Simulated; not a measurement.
# Mg$_{11}$NiF$_{24}$: reading a single point

```
CELL_PARAMETERS angstrom
4.57586 4.57586 0.00000
-4.57586 4.57586 0.00000
0.00000 0.00000 9.06020
ATOMIC_POSITIONS crystal
Ni 0.00000 0.00000 0.00000
Mg 0.00000 0.00000 0.33333
Mg 0.00000 0.00000 0.66667
Mg 0.50000 0.50000 0.00000
Mg 0.50000 0.50000 0.33333
Mg 0.50000 0.50000 0.66667
Mg 0.50000 0.00000 0.16667
Mg 0.50000 0.00000 0.50000
Mg 0.50000 0.00000 0.83333
Mg 0.00000 0.50000 0.16667
Mg 0.00000 0.50000 0.50000
Mg 0.00000 0.50000 0.83333
F 0.30400 0.00000 0.00000
F 0.30400 0.00000 0.33333
F 0.30400 0.00000 0.66667
F 0.80400 0.50000 0.00000
F 0.80400 0.50000 0.33333
F 0.80400 0.50000 0.66667
F 0.69600 0.00000 0.00000
F 0.69600 0.00000 0.33333
F 0.69600 0.00000 0.66667
F 0.19600 0.50000 0.00000
F 0.19600 0.50000 0.33333
F 0.19600 0.50000 0.66667
F 0.50000 0.69600 0.16667
F 0.50000 0.69600 0.50000
F 0.50000 0.69600 0.83333
F 0.00000 0.19600 0.16667
F 0.00000 0.19600 0.50000
F 0.00000 0.19600 0.83333
F 0.50000 0.30400 0.16667
F 0.50000 0.30400 0.50000
F 0.50000 0.30400 0.83333
F 0.00000 0.80400 0.16667
F 0.00000 0.80400 0.50000
F 0.00000 0.80400 0.83333
```

Method: r2SCAN, collinear spin; PAW, plane waves to 500 eV, 3×3×2 (shifted by 0.5, 0.5, 0 steps) mesh, fermi-dirac occupations (width 0.1 eV), atoms fixed.

Magnetic state (reached from a saved solution, and it need not be the lowest): Ni1 up.

- Stress: The pressure is 3.7 GPa (compression positive), so with the atoms held at these fractions the cell would first expand.
- Contacts: Ni–F at 1.97 Å: least valence density 0.49 e/Å³ and ELF 0.11 there. Mg–F at 1.97 Å: least valence density 0.29 e/Å³ and ELF 0.05 there, a closed-shell (ionic or weak) contact. These are pseudo-fields; inside the PAW spheres they differ from the all-electron ones.
- Band edges: Within 0.7 eV of the edges, the states project mainly on Ni d (91 %) below the gap and on Ni d (86 %) above it.
- Electronic structure: The gap on the k mesh is 3.73 eV; the mesh may miss the band edges, so the true gap of this level can be smaller.
- Forces: The largest is on F28 (and as large on other atoms): 0.38 eV/Å, components (-0.21, 0.21, 0.23). It makes 38° with the line to a nearest neighbour, Mg10 at 1.97 Å, pointing towards it.

Origin: a cell with a point defect, so it need not be a known compound. Caveats: an odd or shifted mesh can miss the band edges, so this level's true gap may be smaller; gaps of Fe, Co and Ni magnets come out low on these datasets.

The run behind this (36 atoms in its input) took 1.8 min of wall time on 4 threads (processor not recorded). The program was a development build.
